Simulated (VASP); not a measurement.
Crystal: TiI2.

```
Ti I
1.0
     0.00000    3.66704    3.66704
     3.66704    0.00000    3.66704
     3.66704    3.66704    0.00000
Ti I
1 2
Cartesian
  0.0000 0.0000 0.0000
  1.8335 1.8335 1.8335
  5.5006 5.5006 5.5006
```

The cell comes from a database or a generator and needn't be the stable form of this composition.

* Program: VASP 6.6.1
* Task: relaxation of cell and atoms
* Functional: PBE
* Potentials or basis: VASP PAW PBE potentials, release 64 (Ti, I)
* Cutoff: 600 eV
* k mesh: 6 × 6 × 6
* Occupations: fermi-dirac, width 0.05 eV
* Spin: no spin polarisation

At the start: pressure -2.8 GPa; volume 32.87 Å³/atom.

Question: Where does the relaxation end?

Answer: Over 3 steps the energy falls by 27.5 meV/atom and the volume is 30.05 Å³/atom (-8.6 %); space group Fm-3m (No. 225, to 0.05 Å).

Step by step:
| step | energy change (eV) | largest force (eV/Å) | pressure (GPa) | volume (Å³) |
| --- | --- | --- | --- | --- |
| 1 | 0.0000 | 0.0000 | -2.83 | 98.62 |
| 2 | -0.0822 | 0.0000 | -0.19 | 90.56 |
| 3 | -0.0825 | 0.0000 | -0.03 | 90.15 |

Final structure:
```xyz
3
Lattice="0.0000 3.5588 3.5588 3.5588 0.0000 3.5588 3.5588 3.5588 0.0000" Properties=species:S:1:pos:R:3 pbc="T T T"
Ti    0.0000    0.0000    0.0000
I     1.7794    1.7794    1.7794
I     5.3383    5.3383    5.3383
```

Cost: the PBE cell relaxation behind this (3 atoms in its input) took 45 s on one MPI rank of Intel Xeon 6975P-C (Granite Rapids). Launch command: `mpirun -np 1 vasp_std > vasp.out`. The host was shared with other jobs.
